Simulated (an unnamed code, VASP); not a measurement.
# GaHN (armchair GaN ribbon N=4 H edges) in two plane-wave programs, part 2 of 2

One calculation is typed for both programs; each brings its own data sets. How far apart do they land? The cell is taken from a series of runs on this material, whose earlier steps may have relaxed, scaled, displaced or heated it; both programs get it as it stands.

VASP 6.6.1 and the unnamed code.

So far: Starting point; VASP: single point, PBE; the unnamed code: single point, PBE; Comparison.

### 5. The unnamed code: single point, LDA

Level of this step: the unnamed code beside VASP: Kohn-Sham DFT, plane waves, LDA (unnamed code).

A single point takes one fixed geometry, so differences don't come from the geometry; what else differs is listed under the comparison.

The cell is taken from a series of runs on this material, whose earlier steps may have relaxed, scaled, displaced or heated it; both programs get it as it stands.

input.yaml

```yaml
crystal:
  lattice:
    - [14.456, 0.0, 0.0]
    - [0.0, 7.0, 0.0]
    - [0.0, 0.0, 5.5810176023]
  atoms:
    - { symbol: Ga, position: [0.33125062, 0.5, 0.99861571] }
    - { symbol: Ga, position: [0.554078907, 0.5, 0.006680696] }
    - { symbol: "N", position: [0.339033713, 0.5, 0.326641737] }
    - { symbol: "N", position: [0.556713221, 0.5, 0.33856896] }
    - { symbol: H, position: [0.763009636, 0.5, 0.363975805] }
    - { symbol: H, position: [0.278394018, 0.5, 0.419571145] }
    - { symbol: Ga, position: [0.445954209, 0.5, 0.506680696] }
    - { symbol: Ga, position: [0.668782497, 0.5, 0.49861571] }
    - { symbol: "N", position: [0.443319895, 0.5, 0.83856896] }
    - { symbol: "N", position: [0.660999404, 0.5, 0.826641737] }
    - { symbol: H, position: [0.237023481, 0.5, 0.863975805] }
    - { symbol: H, position: [0.721639099, 0.5, 0.919571145] }
kpoints:
  mp_grid: { grid: [1, 1, 11] }
  band_path: { path: ["Γ", Z], npoints: 50 }
scf:
  occupations: { method: fermi_dirac, width: 0.05 }
hamiltonian:
  xc: lda
```

Command:

```sh
$ dft run input.yaml --threads 8 --pin off --max-ram 16384MiB --backend cpu --events-out ev --progress --plain --runs-dir out
```

Numbers of over 12 decimals in the logs are rounded to 6 here.

Log:

```text
[...]
Crystal: 12 atoms, lattice volume = 564.754 Å³
Basis set: ecut = 420 eV, 11029 PW (Γ)
Bands: 50, of which v1, the nominal top of the filled ones, is band 38 counted from 1 (37 counted from 0)
Symmetry: 4 space group operations
[...]
k-points: 6 of 11 (time reversal used)
[...]
--- Band table (eV; the first three rows and the last of 6) ---
  k-point 0: bands = [... 34 lower, -4.0937, -4.0811, -3.2347, -3.1747, 0.1076, 1.1905, 1.4087, 1.7822, ... 8 higher]
  k-point 1: bands = [... 34 lower, -4.1247, -4.1235, -3.2938, -3.1927, 0.1437, 1.1802, 1.4296, 1.7617, ... 8 higher]
  k-point 2: bands = [... 34 lower, -4.2117, -4.0773, -3.4578, -3.2461, 0.2596, 1.1589, 1.4679, 1.6389, ... 8 higher]
  k-point 5: bands = [... 34 lower, -4.5429, -4.2714, -3.7224, -3.5820, 1.0650, 1.2249, 1.2884, 1.3126, ... 8 higher]
[key lines of the parts left out:]
SCF converged after 8 iterations
Free energy (F): -16386.066231 eV
Fermi energy:    -1.520687 eV
```

Elapsed: 6.4 s, on 8 threads of Intel Xeon Platinum 8488C (Sapphire Rapids), shared host; peak memory 2 GiB.

### 6. VASP: single point, LDA

The same cell, functional (in two slightly different forms), mesh and smearing now go to VASP, with its own data sets.

INCAR

```
SYSTEM = GaHN
PREC = Accurate
ENCUT = 520
EDIFF = 1E-06
NELM = 120
ISMEAR = -1
SIGMA = 0.05
LREAL = .FALSE.
ALGO = Normal
GGA = PW92
NBANDS = 50
LORBIT = 11
LWAVE = .FALSE.
LCHARG = .FALSE.
ISIF = 2
LASPH = .TRUE.
GGA_COMPAT = .FALSE.
EFERMI = MIDGAP
KPAR = 2
```

POSCAR

```
GaHN
1.0
   14.4560000000      0.0000000000      0.0000000000
    0.0000000000      7.0000000000      0.0000000000
    0.0000000000      0.0000000000      5.5810176023
Ga N H
4 4 4
Direct
    0.3312506200      0.5000000000      0.9986157100
    0.5540789075      0.5000000000      0.0066806960
    0.4459542095      0.5000000000      0.5066806960
    0.6687824970      0.5000000000      0.4986157100
    0.3390337130      0.5000000000      0.3266417370
    0.5567132215      0.5000000000      0.3385689600
    0.4433198955      0.5000000000      0.8385689600
    0.6609994040      0.5000000000      0.8266417370
    0.7630096360      0.5000000000      0.3639758050
    0.2783940180      0.5000000000      0.4195711450
    0.2370234810      0.5000000000      0.8639758050
    0.7216390990      0.5000000000      0.9195711450
```

KPOINTS

```
Automatic mesh
0
Gamma
1 1 11
0 0 0
```

Potentials, in the order of the species: Ga_d, N and H (LDA family, release 64).

Command:

```sh
$ mpirun -np 2 vasp_std
```

Log:

```text
[banner, memory and clock lines left out]
running    2 mpi-ranks, on    1 nodes
[...]
|                                                                             |
|               ----> ADVICE to this user running VASP <----                  |
|                                                                             |
|     You enforced a specific xc type in the INCAR file but a different       |
|     [... a line on the potential file left out ...]
|     I HOPE YOU KNOW WHAT YOU ARE DOING!                                     |
|                                                                             |

 LDA part: xc-table for (Slater(with rela. corr.)+PW92), standard interpolation
 POSCAR, INCAR and KPOINTS ok, starting setup
[...]
entering main loop
       N       E                     dE             d eps       ncg     rms          rms(c)
DAV:   1     0.614579524944E+03    0.61458E+03   -0.32906E+04   640   0.143E+03
DAV:   2     0.537193296548E+02   -0.56086E+03   -0.53812E+03   768   0.342E+02
DAV:   3    -0.690068762458E+02   -0.12273E+03   -0.12142E+03   760   0.157E+02
DAV:   4    -0.781517184677E+02   -0.91448E+01   -0.90903E+01   848   0.466E+01
[...]
DAV:  23    -0.650087066461E+02   -0.19631E-05   -0.29445E-07   504   0.975E-03    0.237E-04
DAV:  24    -0.650087083710E+02   -0.17249E-05   -0.28938E-07   456   0.299E-03    0.192E-04
DAV:  25    -0.650087085662E+02   -0.19524E-06   -0.67262E-08   480   0.295E-03
   1 F= -.65008709E+02 E0= -.65008709E+02  d E =-.903176E-14
```

From OUTCAR (step 6):

```text
  Total       -5.6255577      0.4155636     -7.4992909      0.0000000      0.0000000      0.0000000
  in kB      -15.9594012      1.1789314    -21.2750804      0.0000000      0.0000000      0.0000000
  external PRESSURE =     -12.0185167 kB  Pullay stress =       0.0000000 kB

 POSITION                                       TOTAL-FORCE (eV/Angst)
 -----------------------------------------------------------------------------------
      4.78856      3.50000      5.57329         0.460573      0.000000      0.210115
      8.00976      3.50000      0.03729        -0.016402      0.000000     -0.056026
      6.44671      3.50000      2.82779         0.016402      0.000000     -0.056026
      9.66792      3.50000      2.78278        -0.460573      0.000000      0.210115
      4.90107      3.50000      1.82299         0.596195      0.000000     -0.320505
      8.04785      3.50000      1.88956        -0.019681      0.000000      0.000508
      6.40863      3.50000      4.68007         0.019681      0.000000      0.000508
      9.55541      3.50000      4.61350        -0.596195      0.000000     -0.320505
     11.03007      3.50000      2.03136        -0.170054      0.000000      0.063380
      4.02446      3.50000      2.34163        -0.132485      0.000000      0.102528
      3.42641      3.50000      4.82186         0.170054      0.000000      0.063380
     10.43201      3.50000      5.13214         0.132485      0.000000      0.102528
 -----------------------------------------------------------------------------------
    total drift:                                0.000005     -0.000000      0.000455

  FREE ENERGIE OF THE ION-ELECTRON SYSTEM (eV)
  ---------------------------------------------------
  free  energy   TOTEN  =       -65.0087085662 eV

  energy  without entropy=      -65.0087085662  energy(sigma->0) =      -65.00870857

[... 1 part as in an earlier step ...]

[... 2 further parts left out ...]
[key lines of the parts left out:]
E-fermi :  -2.2342
```

### 7. Differences

What differs besides the data sets and the points named for the pairs above, as far as they apply: VASP's log shows a relativistic correction to its local exchange, the unnamed code's none. Total energies have different zeros and are not compared.

Compared:

| quantity | unnamed code | VASP | difference |
| --- | --- | --- | --- |
| gap on the k mesh (eV) | 3.282 | 3.289 | -0.006 |

A gap on the mesh is an upper bound, since the band edges may lie between its points.

### 8. The unnamed code: single point, PBEsol

With cell and atoms fixed, the geometry can't cause a difference; cores, projectors, grids and the points listed under the comparison can.

The cell is taken from a series of runs on this material, whose earlier steps may have relaxed, scaled, displaced or heated it; both programs get it as it stands.

input.yaml, as its differences from that of step 5:

```diff
@@ -24,2 +24,2 @@
 hamiltonian:
-  xc: lda
+  xc: pbesol
```

Command:

```sh
$ dft run input.yaml --threads 8 --pin off --max-ram 16384MiB --backend cpu --events-out ev --progress --plain --runs-dir out
```

Log:

```text
[...]
Crystal: 12 atoms, lattice volume = 564.754 Å³
Basis set: ecut = 420 eV, 11029 PW (Γ)
Bands: 50, of which v1, the nominal top of the filled ones, is band 38 counted from 1 (37 counted from 0)
Symmetry: 4 space group operations
[...]
k-points: 6 of 11 (time reversal used)
[...]
--- Band table (eV; the first three rows and the last of 6) ---
  k-point 0: bands = [... 34 lower, -3.8976, -3.8566, -3.0379, -2.9721, 0.3174, 1.4773, 1.6950, 1.8611, ... 8 higher]
  k-point 1: bands = [... 34 lower, -3.9199, -3.9019, -3.0960, -2.9900, 0.3556, 1.4676, 1.7155, 1.8954, ... 8 higher]
  k-point 2: bands = [... 34 lower, -4.0126, -3.8636, -3.2575, -3.0430, 0.4765, 1.4477, 1.7532, 1.8539, ... 8 higher]
  k-point 5: bands = [... 34 lower, -4.3309, -4.0614, -3.5137, -3.3751, 1.3030, 1.5158, 1.5434, 1.6024, ... 8 higher]
[key lines of the parts left out:]
SCF converged after 8 iterations
Free energy (F): -16550.058237 eV
Fermi energy:    -1.314139 eV
```

It took 6.5 s on 8 threads of Intel Xeon Platinum 8488C (Sapphire Rapids), shared host; peak memory 2 GiB.

### 9. VASP: single point, PBEsol

The same cell, functional, mesh and smearing now go to VASP, with its own data sets.

INCAR, as its differences from that of step 6:

```diff
@@ -9,3 +9,3 @@
 ALGO = Normal
-GGA = PW92
+GGA = PS
 NBANDS = 50
```

POSCAR is that of step 6.

KPOINTS is that of step 6.

The projector-augmented-wave data sets are Ga_d, N and H (PBE family, release 64).

Command:

```sh
$ mpirun -np 2 vasp_std
```

Log:

```text
[banner, memory and clock lines left out]
running    2 mpi-ranks, on    1 nodes
[...]
[... a notice as in an earlier step ...]

 LDA part: xc-table for (Slater+PW92), standard interpolation
 POSCAR, INCAR and KPOINTS ok, starting setup
[...]
entering main loop
       N       E                     dE             d eps       ncg     rms          rms(c)
DAV:   1     0.618659699456E+03    0.61866E+03   -0.32822E+04   632   0.143E+03
DAV:   2     0.579765019241E+02   -0.56068E+03   -0.53801E+03   768   0.342E+02
DAV:   3    -0.644714532758E+02   -0.12245E+03   -0.12118E+03   776   0.156E+02
DAV:   4    -0.738306560052E+02   -0.93592E+01   -0.93080E+01   848   0.479E+01
[...]
DAV:  23    -0.618381366267E+02   -0.18849E-05   -0.22025E-07   456   0.788E-03    0.172E-04
DAV:  24    -0.618381377526E+02   -0.11259E-05   -0.24157E-07   472   0.214E-03    0.323E-04
DAV:  25    -0.618381378344E+02   -0.81815E-07   -0.43355E-08   512   0.168E-03
   1 F= -.61838138E+02 E0= -.61838138E+02  d E =-.828121E-14
```

OUTCAR, selected parts (step 9):

```text
  Total       -3.3734024      0.4167937     -4.4624619      0.0000000      0.0000000      0.0000000
  in kB       -9.5701593      1.1824212    -12.6597618      0.0000000      0.0000000      0.0000000
  external PRESSURE =      -7.0158333 kB  Pullay stress =       0.0000000 kB

 POSITION                                       TOTAL-FORCE (eV/Angst)
 -----------------------------------------------------------------------------------
      4.78856      3.50000      5.57329         0.281096      0.000000      0.137114
      8.00976      3.50000      0.03729        -0.005970      0.000000     -0.041158
      6.44671      3.50000      2.82779         0.005970      0.000000     -0.041158
      9.66792      3.50000      2.78278        -0.281096      0.000000      0.137114
      4.90107      3.50000      1.82299         0.384063      0.000000     -0.215559
      8.04785      3.50000      1.88956        -0.006839      0.000000     -0.001129
      6.40863      3.50000      4.68007         0.006839      0.000000     -0.001129
      9.55541      3.50000      4.61350        -0.384063      0.000000     -0.215559
     11.03007      3.50000      2.03136        -0.102306      0.000000      0.046338
      4.02446      3.50000      2.34163        -0.108010      0.000000      0.074395
      3.42641      3.50000      4.82186         0.102306      0.000000      0.046338
     10.43201      3.50000      5.13214         0.108010      0.000000      0.074395
 -----------------------------------------------------------------------------------
    total drift:                                0.000007     -0.000000      0.001042

  FREE ENERGIE OF THE ION-ELECTRON SYSTEM (eV)
  ---------------------------------------------------
  free  energy   TOTEN  =       -61.8381378344 eV

  energy  without entropy=      -61.8381378344  energy(sigma->0) =      -61.83813783

[... 2 parts as in an earlier step ...]

[... 1 further part left out ...]
[key lines of the parts left out:]
E-fermi :  -2.0444
```

### 10. Side by side

What differs besides the data sets and the points named for the pairs above, as far as they apply: the unnamed code makes its cores anew for this functional, VASP keeps those of its PBE data sets. Total energies have different zeros and are not compared.

The two programs side by side:

| quantity | unnamed code | VASP | difference |
| --- | --- | --- | --- |
| gap on the k mesh (eV) | 3.290 | 3.295 | -0.005 |

A gap on the mesh is an upper bound, since the band edges may lie between its points.

### 11. What came out

```yaml
difference_in_gap_on_the_k_mesh_single_point_pbe: -0.0027 eV
difference_in_gap_on_the_k_mesh_single_point_lda: -0.0063 eV
difference_in_gap_on_the_k_mesh_single_point_pbesol: -0.0052 eV
```

In words: The difference in gap on the k mesh is -0.0063 eV (single point, LDA), within the 0.08 eV picked in this series as the mark of a large difference. 4 further pairs of this series are not shown here. How closely two codes agree says nothing of how well the functional describes the real material.

[Lines on the potential files, build, host, timing and source positions are cut from VASP's logs without a mark.]

[Logs are printed without paths, hosts, clocks, repeated set-up lines and the standing remarks that a program may print on its own settings, such as how far it seeks lower states.]

[Hosts, paths, dates, database ids (printed as entryN), source tags and the programs' standing remarks are cut or masked in the printed files.]

[VASP runs that did not converge can be left out without a line of their own.]
